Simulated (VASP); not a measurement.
## Te2Mo: the relaxed cell at several levels of theory

Which functional gives which lattice for Te2Mo? The starting structure is a measured crystal structure from the Crystallography Open Database. The first relaxation on each setting starts from this cell expanded by 3 % in volume.

Method: Kohn-Sham DFT with plane waves and PAW; PBEsol, LDA, PBE, PBEsol + D3(BJ), r2SCAN, PBEsol+U (Mo d 4.38 eV), LDA+U (Mo d 4.38 eV) and r2SCAN + rVV10, in VASP 6.6.1.

## (1) The structure

It takes space group P6_3/mmc (No. 194, hexagonal). The conventional cell has a = 3.518 Å, b = 3.518 Å, c = 13.974 Å, α = 90.00°, β = 90.00°, γ = 120.00°. Nearest to Te lie 3 Mo at 2.72 Å. Mo has 6 Te at 2.72 Å nearest. Farther neighbours and most contacts between anions are not listed.

Coordinates:

```cif
data_structure
_symmetry_space_group_name_H-M 'P 1'
_symmetry_Int_Tables_number 1
_cell_length_a 3.5182
_cell_length_b 3.5182
_cell_length_c 13.9736
_cell_angle_alpha 90.000
_cell_angle_beta 90.000
_cell_angle_gamma 120.000
_cell_volume 149.79
loop_
_atom_site_label
_atom_site_type_symbol
_atom_site_fract_x
_atom_site_fract_y
_atom_site_fract_z
_atom_site_occupancy
Te1 Te 0.66667 0.33333 0.37900 1
Te2 Te 0.33333 0.66667 0.87900 1
Te3 Te 0.66667 0.33333 0.12100 1
Te4 Te 0.33333 0.66667 0.62100 1
Mo5 Mo 0.66667 0.33333 0.75000 1
Mo6 Mo 0.33333 0.66667 0.25000 1
```

## (2) Relaxation with PBEsol

PBEsol restores the gradient expansion of exchange and is tuned for the cells of solids. This run starts from the cell of an earlier relaxation, which isn't shown; the restart sets up the plane waves anew.

File INCAR:

```
SYSTEM = Te2Mo
PREC = Accurate
ENCUT = 450
EDIFF = 1E-06
NELM = 100
ISMEAR = 0
SIGMA = 0.03
LREAL = .FALSE.
ALGO = Normal
GGA = PS
NBANDS = 32
LASPH = .TRUE.
LORBIT = 11
LWAVE = .FALSE.
LCHARG = .FALSE.
KPAR = 8
IBRION = 2
NSW = 50
ISIF = 3
EDIFFG = -0.006
```

File POSCAR:

```
Te2Mo
1.0
    3.4944944796      0.0000000000      0.0000000000
   -1.7472472399      3.0263209928      0.0000000000
    0.0000000000      0.0000000000     13.9954079021
Te Mo
4 2
Direct
    0.6666666667      0.3333333333      0.3791231764
    0.3333333333      0.6666666667      0.8791231764
    0.6666666667      0.3333333333      0.1208768236
    0.3333333333      0.6666666667      0.6208768236
    0.6666666667      0.3333333333      0.7500000000
    0.3333333333      0.6666666667      0.2500000000
```

File KPOINTS:

```
Automatic mesh
0
Gamma
9 9 2
0 0 0
```

Potentials, in the order of the species: Te and Mo_sv (PBE family, release 64).

Launch:

```
$ mpirun -np 8 vasp_std
```

What it wrote:

```text
[banner, memory and clock lines left out]
running    8 mpi-ranks, on    1 nodes
 distrk:  each k-point on    1 cores,    8 groups
 distr:  one band on    1 cores,    1 groups

 POSCAR found type information on POSCAR TeMo
 POSCAR found :  2 types and       6 ions
|                                                                             |
|           W    W    AA    RRRRR   N    N  II  N    N   GGGG   !!!           |
|           W    W   A  A   R    R  NN   N  II  NN   N  G    G  !!!           |
|           W    W  A    A  R    R  N N  N  II  N N  N  G       !!!           |
|           W WW W  AAAAAA  RRRRR   N  N N  II  N  N N  G  GGG   !            |
|           WW  WW  A    A  R   R   N   NN  II  N   NN  G    G                |
|           W    W  A    A  R    R  N    N  II  N    N   GGGG   !!!           |
|                                                                             |
|     For optimal performance we recommend to set                             |
|       NCORE = 2 up to number-of-cores-per-socket                            |
|     NCORE specifies how many cores store one orbital (NPAR=cpu/NCORE).      |
|     This setting can greatly improve the performance of VASP for DFT.       |
|     The default, NCORE=1 might be grossly inefficient on modern             |
|     multi-core architectures or massively parallel machines. Do your        |
|     Unfortunately you need to use the default for GW and RPA                |
|     calculations (for HF NCORE is supported but not extensively tested      |
|     yet).                                                                   |
|                                                                             |

|                                                                             |
|               ----> ADVICE to this user running VASP <----                  |
|                                                                             |
|     You enforced a specific xc type in the INCAR file but a different       |
|     [... a line on the potential file left out ...]
|     I HOPE YOU KNOW WHAT YOU ARE DOING!                                     |
|                                                                             |

 LDA part: xc-table for (Slater+PW92), standard interpolation
 POSCAR, INCAR and KPOINTS ok, starting setup
 FFT: planning ... GRIDC
 FFT: planning ... GRID_SOFT
 FFT: planning ... GRID
 WAVECAR not read
 entering main loop
       N       E                     dE             d eps       ncg     rms          rms(c)
DAV:   1     0.364359126673E+03    0.36436E+03   -0.25544E+04  1808   0.130E+03
DAV:   2    -0.204778437928E+02   -0.38484E+03   -0.37487E+03  1944   0.323E+02
DAV:   3    -0.403678662744E+02   -0.19890E+02   -0.19679E+02  1904   0.634E+01
DAV:   4    -0.408481744517E+02   -0.48031E+00   -0.47899E+00  1904   0.986E+00
DAV:   5    -0.408615205204E+02   -0.13346E-01   -0.13343E-01  2032   0.163E+00    0.233E+01
DAV:   6    -0.399240662403E+02    0.93745E+00   -0.85892E+00  1728   0.148E+01    0.907E+00
DAV:   7    -0.398356891791E+02    0.88377E-01   -0.77152E+00  1664   0.116E+01    0.643E+00
DAV:   8    -0.394013839304E+02    0.43431E+00   -0.16633E+00  1824   0.601E+00    0.320E+00
DAV:   9    -0.394020386308E+02   -0.65470E-03   -0.24503E-01  1984   0.220E+00    0.137E+00
DAV:  10    -0.393946225874E+02    0.74160E-02   -0.50401E-02  1840   0.117E+00    0.343E-01
DAV:  11    -0.393947544551E+02   -0.13187E-03   -0.29849E-03  1912   0.261E-01    0.296E-01
DAV:  12    -0.393946834714E+02    0.70984E-04   -0.37410E-04  1840   0.886E-02    0.182E-01
DAV:  13    -0.393946356680E+02    0.47803E-04   -0.11521E-04  1944   0.569E-02    0.102E-01
DAV:  14    -0.393946295158E+02    0.61523E-05   -0.20576E-05  1744   0.188E-02    0.559E-02
DAV:  15    -0.393946281485E+02    0.13673E-05   -0.17301E-06  1208   0.692E-03    0.317E-02
DAV:  16    -0.393946267809E+02    0.13676E-05   -0.32858E-06  1352   0.799E-03    0.152E-02
DAV:  17    -0.393946264847E+02    0.29620E-06   -0.62164E-07   968   0.375E-03
   1 F= -.39394626E+02 E0= -.39394626E+02  d E =-.393946E+02
 curvature:   0.00 expect dE= 0.000E+00 dE for cont linesearch  0.000E+00
 trial: gam= 0.00000 g(F)=  0.177E-07 g(S)=  0.185E-04 ort = 0.000E+00 (trialstep = 0.100E+01)
 search vector abs. value=  0.186E-04
 reached required accuracy - stopping structural energy minimisation
```

Elapsed: 10 s, on 8 MPI ranks of Intel Xeon 6975P-C (Granite Rapids), shared host; peak memory 2.2 GiB; 75 s of CPU time.

The logs omit lines about the potential files and the build; timing stands in the text.

Parts of OUTCAR (step 2):

```text
ion  position               nearest neighbor table
   1  0.667  0.333  0.379-   6 2.71   6 2.71   6 2.71   3 3.61
   2  0.333  0.667  0.879-   5 2.71   5 2.71   5 2.71   4 3.61
   3  0.667  0.333  0.121-   6 2.71   6 2.71   6 2.71   1 3.61
   4  0.333  0.667  0.621-   5 2.71   5 2.71   5 2.71   2 3.61
   5  0.667  0.333  0.750-   2 2.71   4 2.71   2 2.71   4 2.71   2 2.71   4 2.71
   6  0.333  0.667  0.250-   1 2.71   3 2.71   1 2.71   3 2.71   1 2.71   3 2.71

  LATTYP: Found a hexagonal cell.
 ALAT       =     3.4944944796
 C/A-ratio  =     4.0049878412

 Subroutine GETGRP returns: Found 24 space group operations
 (whereof 12 operations were pure point group operations)

The static configuration has the point symmetry D_3d.
 The point group associated with its full space group is D_6h.

 Found     24 irreducible k-points:

   k-points           NKPTS =     24   k-points in BZ     NKDIM =     24   number of bands    NBANDS=     32

   dimension x,y,z NGX =    24 NGY =   24 NGZ =   98
   dimension x,y,z NGXF=    48 NGYF=   48 NGZF=  196

   ENCUT  =  450.0 eV  33.07 Ry    5.75 a.u.   6.04  6.04 24.21*2*pi/ulx,y,z

   NELECT =      52.0000    total number of electrons

 k-points in reciprocal lattice and weights: Automatic mesh
   0.00000000  0.00000000  0.00000000       0.006
   0.11111111  0.00000000  0.00000000       0.037
   0.22222222  0.00000000  0.00000000       0.037
   0.33333333  0.00000000  0.00000000       0.037
   0.44444444  0.00000000  0.00000000       0.037
   0.11111111  0.11111111  0.00000000       0.037
   0.22222222  0.11111111  0.00000000       0.074
   0.33333333  0.11111111  0.00000000       0.074
   0.44444444  0.11111111  0.00000000       0.037
[...]
0.33333333  0.22222222  0.50000000       0.074
   0.33333333  0.33333333  0.50000000       0.012

 average (electrostatic) potential at core
       1 -85.8813       2 -85.8813       3 -85.8813       4 -85.8813       5 -73.1197
       6 -73.1197

 E-fermi :   8.4340

 k-point     1 :       0.0000    0.0000    0.0000
  band No.  band energies     occupation
    ...
     22       7.1396      2.00000
     23       7.1732      2.00000
     24       7.1732      2.00000
     25       7.7846      2.00000
     26       8.1284      2.00000
     27      11.1579      0.00000
     28      11.1579      0.00000
     29      11.2895      0.00000
     30      11.2895      0.00000
     31      11.3905      0.00000
    ...

 k-point     2 :       0.1111    0.0000    0.0000
  band No.  band energies     occupation
    ...
     22       6.9526      2.00000
     23       7.0771      2.00000
     24       7.1058      2.00000
     25       7.9538      2.00000
     26       8.0479      2.00000
     27      10.6065      0.00000
     28      10.6253      0.00000
     29      10.6570      0.00000
     30      10.7403      0.00000
     31      10.9857      0.00000
    ...

 k-point     3 :       0.2222    0.0000    0.0000
  band No.  band energies     occupation
    ...
     22       6.8647      2.00000
     23       6.9256      2.00000
     24       7.0749      2.00000
     25       7.3780      2.00000
     26       7.5180      2.00000
     27       9.4904      0.00000
     28       9.9995      0.00000
     29      10.1122      0.00000
     30      10.2559      0.00000
     31      10.5858      0.00000
    ...

  Total       -0.0333883     -0.0333883     -0.0086964      0.0000000      0.0000000     -0.0000000
  in kB       -0.3614265     -0.3614265     -0.0941385      0.0000000      0.0000000     -0.0000000
  external PRESSURE =      -0.2723305 kB  Pullay stress =       0.0000000 kB

  energy-cutoff  :      450.00
  volume of cell :      148.01
      direct lattice vectors                 reciprocal lattice vectors
     3.494494480  0.000000000  0.000000000     0.286164424  0.165217107  0.000000000
    -1.747247240  3.026320993  0.000000000     0.000000000  0.330434214  0.000000000
     0.000000000  0.000000000 13.995407902     0.000000000  0.000000000  0.071452008

 POSITION                                       TOTAL-FORCE (eV/Angst)
 -----------------------------------------------------------------------------------
      1.74725      1.00877      5.30598        -0.000000      0.000000      0.000303
     -0.00000      2.01755     12.30369        -0.000000     -0.000000      0.000303
      1.74725      1.00877      1.69172         0.000000      0.000000     -0.000303
     -0.00000      2.01755      8.68942        -0.000000     -0.000000     -0.000303
      1.74725      1.00877     10.49656         0.000000      0.000000      0.000000
     -0.00000      2.01755      3.49885         0.000000     -0.000000      0.000000
 -----------------------------------------------------------------------------------
    total drift:                                0.000000     -0.000000      0.000000

  FREE ENERGIE OF THE ION-ELECTRON SYSTEM (eV)
  ---------------------------------------------------
  free  energy   TOTEN  =       -39.3946264847 eV

  energy  without entropy=      -39.3946264847  energy(sigma->0) =      -39.39462648

 reached required accuracy - stopping structural energy minimisation

 total charge
# of ion       s       p       d       tot
------------------------------------------
    1        1.386   1.974   0.066   3.426
    2        1.386   1.974   0.066   3.426
    3        1.386   1.974   0.066   3.426
    4        1.386   1.974   0.066   3.426
    5        2.259   6.149   4.006  12.414
    6        2.259   6.149   4.006  12.414
--------------------------------------------------
tot         10.063  20.194   8.277  38.533

[... 3 further parts left out ...]
```

The PAW data sets were made with PBE, which is usual practice but a small mismatch for other functionals. The run keeps the 24 symmetry operations of its start, so it cannot find a distortion of lower symmetry.

With PBEsol the relaxed cell holds 24.668 Å³ an atom, -1.19 % against the measured cell, with a = 3.494 Å and c = 13.995 Å.

## (3) Relaxation with LDA

LDA, the lowest rung, knows the local density alone. This run starts from the cell of an earlier relaxation, which isn't shown; the restart sets up the plane waves anew.

Changes to INCAR since step 2:

```diff
@@ -9,3 +9,3 @@
 ALGO = Normal
-GGA = PS
+GGA = CA
 NBANDS = 32
```

File POSCAR:

```
Te2Mo
1.0
    3.4742873051      0.0000000000      0.0000000000
   -1.7371436526      3.0088210663      0.0000000000
    0.0000000000      0.0000000000     13.7753017875
Te Mo
4 2
Direct
    0.6666666667      0.3333333333      0.3806271127
    0.3333333333      0.6666666667      0.8806271127
    0.6666666667      0.3333333333      0.1193728873
    0.3333333333      0.6666666667      0.6193728873
    0.6666666667      0.3333333333      0.7500000000
    0.3333333333      0.6666666667      0.2500000000
```

KPOINTS is that of step 2.

Potentials, in the order of the species: Te and Mo_sv (LDA family, release 64).

Launch:

```
$ mpirun -np 8 vasp_std
```

What it wrote:

```text
[banner, memory and clock lines left out]
running    8 mpi-ranks, on    1 nodes
[...]
[... a notice as in an earlier step ...]

 LDA part: xc-table for (Slater(with rela. corr.)+CA(PZ))
 , standard interpolation
 POSCAR, INCAR and KPOINTS ok, starting setup
[...]
entering main loop
       N       E                     dE             d eps       ncg     rms          rms(c)
DAV:   1     0.379684562859E+03    0.37968E+03   -0.25416E+04  1824   0.131E+03
DAV:   2    -0.201823658911E+02   -0.39987E+03   -0.39080E+03  1864   0.336E+02
DAV:   3    -0.421121208460E+02   -0.21930E+02   -0.21472E+02  1976   0.662E+01
DAV:   4    -0.426126339118E+02   -0.50051E+00   -0.49917E+00  1784   0.998E+00
[...]
DAV:  13    -0.412630262910E+02    0.54200E-04   -0.13065E-04  1888   0.673E-02    0.877E-02
DAV:  14    -0.412630198554E+02    0.64356E-05   -0.24950E-05  1832   0.207E-02    0.392E-02
DAV:  15    -0.412630198290E+02    0.26394E-07   -0.71955E-07  1072   0.440E-03
   1 F= -.41263020E+02 E0= -.41263020E+02  d E =-.412630E+02
[...]
DAV:   5    -0.412629799082E+02    0.89680E-05   -0.54207E-05  1928   0.437E-02    0.211E-02
DAV:   6    -0.412629792014E+02    0.70683E-06   -0.10583E-05  1736   0.136E-02    0.320E-03
DAV:   7    -0.412629791535E+02    0.47877E-07   -0.45992E-07   904   0.441E-03
   2 F= -.41262979E+02 E0= -.41262979E+02  d E =0.406755E-04
 trial-energy change:    0.000041  1 .order    0.000021   -0.000057    0.000099
 step:   0.2312(harm=  0.3627)  dis= 0.00002  next Energy=   -41.263026 (dE=-0.631E-05)
[...]
N       E                     dE             d eps       ncg     rms          rms(c)
DAV:   1    -0.412635254742E+02   -0.54627E-03   -0.10532E-02  1664   0.786E-01    0.214E-01
DAV:   2    -0.412632817183E+02    0.24376E-03   -0.55217E-03  1768   0.419E-01    0.129E-01
DAV:   3    -0.412630339853E+02    0.24773E-03   -0.14996E-03  1728   0.170E-01    0.587E-02
DAV:   4    -0.412630275115E+02    0.64738E-05   -0.70974E-05  1592   0.405E-02    0.178E-02
DAV:   5    -0.412630217175E+02    0.57941E-05   -0.33674E-05  1880   0.345E-02    0.155E-02
DAV:   6    -0.412630212349E+02    0.48258E-06   -0.61043E-06  1528   0.105E-02
   3 F= -.41263021E+02 E0= -.41263021E+02  d E =-.140588E-05
[...]
reached required accuracy - stopping structural energy minimisation
```

Run time: 18 s. Hardware: 8 MPI ranks; peak memory 2 GiB.

OUTCAR, selected parts (step 3):

```text
  Total        0.0089951      0.0089951      0.0144359     -0.0000000      0.0000000      0.0000000
  in kB        0.1001082      0.1001082      0.1606596     -0.0000000      0.0000000      0.0000000
  external PRESSURE =       0.1202920 kB  Pullay stress =       0.0000000 kB

 POSITION                                       TOTAL-FORCE (eV/Angst)
 -----------------------------------------------------------------------------------
      1.73701      1.00286      5.24271         0.000000      0.000000      0.004715
     -0.00000      2.00572     12.12963        -0.000000     -0.000000      0.004715
      1.73701      1.00286      1.64421        -0.000000      0.000000     -0.004715
     -0.00000      2.00572      8.53112        -0.000000     -0.000000     -0.004715
      1.73701      1.00286     10.33037         0.000000     -0.000000      0.000000
     -0.00000      2.00572      3.44346        -0.000000      0.000000      0.000000
 -----------------------------------------------------------------------------------
    total drift:                               -0.000000      0.000000     -0.000000

  FREE ENERGIE OF THE ION-ELECTRON SYSTEM (eV)
  ---------------------------------------------------
  free  energy   TOTEN  =       -41.2630212349 eV

  energy  without entropy=      -41.2630212349  energy(sigma->0) =      -41.26302123

[... 2 parts as in an earlier step ...]

[... 2 further parts left out ...]
[key lines of the parts left out:]
E-fermi :   8.8760
```

With LDA the relaxed cell holds 23.994 Å³ an atom, -3.89 % against the measured cell, with a = 3.474 Å and c = 13.774 Å. That is -2.73 % from PBEsol.

[end of part 1 of 3]

[Lines on the potential files, build, host, timing and source positions are cut from VASP's logs without a mark.]

[Logs are printed without paths, hosts, clocks, repeated set-up lines and the standing remarks that a program may print on its own settings, such as how far it seeks lower states.]

[Hosts, paths, dates, database ids (printed as entryN), source tags and the programs' standing remarks are cut or masked in the printed files.]
